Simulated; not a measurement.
Structure: an ordered 4-atom cell of GaBAs2 on the zincblende lattice (P-4m2), at its r2SCAN minimum. The symmetry is P-4m2 (No. 115, tetragonal); a = 3.662 Å, c = 5.355 Å in the conventional setting, 17.95 Å³ an atom. B has 4 As at 2.16 Å; As has 2 B at 2.16 Å and 2 Ga at 2.39 Å; Ga has 4 As at 2.39 Å.

```yaml
crystal:
  lattice:
    - [3.66157, 0.00000, 0.00000]
    - [0.00000, 3.66157, 0.00000]
    - [0.00000, 0.00000, 5.35475]
  atoms:
    - { symbol: B, position: [0.00000, 0.00000, 0.00000] }
    - { symbol: As, position: [0.00000, 0.50000, 0.21397] }
    - { symbol: Ga, position: [0.50000, 0.50000, 0.50000] }
    - { symbol: As, position: [0.50000, 0.00000, 0.78603] }
```

The questions ask for values computed with a PAW code on this geometry. These are computed values for a non-magnetic cell that may be hypothetical; none is a measurement.

Q: What gap does PBE give, and where are the band edges?

A: The PBE gap is indirect, 0.51 eV (Γ to M), below the direct gap of 0.70 eV at Γ.

Q: Estimate the gap with PBE+SOC on 8×8×6.

A: The PBE+SOC gap is indirect, 0.41 eV (Γ to M), below the direct gap of 0.59 eV at Γ. The gap differs by -0.10 eV from PBE's.

Q: Estimate the gap with HSE06 on 6×6×4.

A: HSE06 gives an indirect gap of 1.16 eV, from Γ to M; the least direct gap is 1.33 eV at Γ. The gap differs by +0.65 eV from PBE's.

Q: Order these levels by the gap that they give, smallest first.
A. HSE06
B. r2SCAN
C. PBE
D. PBE0

A: C (0.51 eV), B (0.78 eV), A (1.16 eV), D (1.81 eV).

Q: Roughly how does the cost of the PBE0 run (6×6×4) compare with r2SCAN's (8×8×6)?

A: About 8 times as much (5 core-minutes against 40 core-seconds, on 2 threads of Arm Neoverse V1, on a shared host).

Q: What are ε∞ and the Born charges with r2SCAN?

A: The electronic dielectric tensor ε∞ is 11.09 along x and y, 11.52 along z. Born charges, averaged over directions: B +0.74, As -1.23, Ga +1.71 e.

Only the levels marked +SOC include spin-orbit coupling.

The meshes of the hybrids are coarse, so their gaps aren't converged to the digits shown.
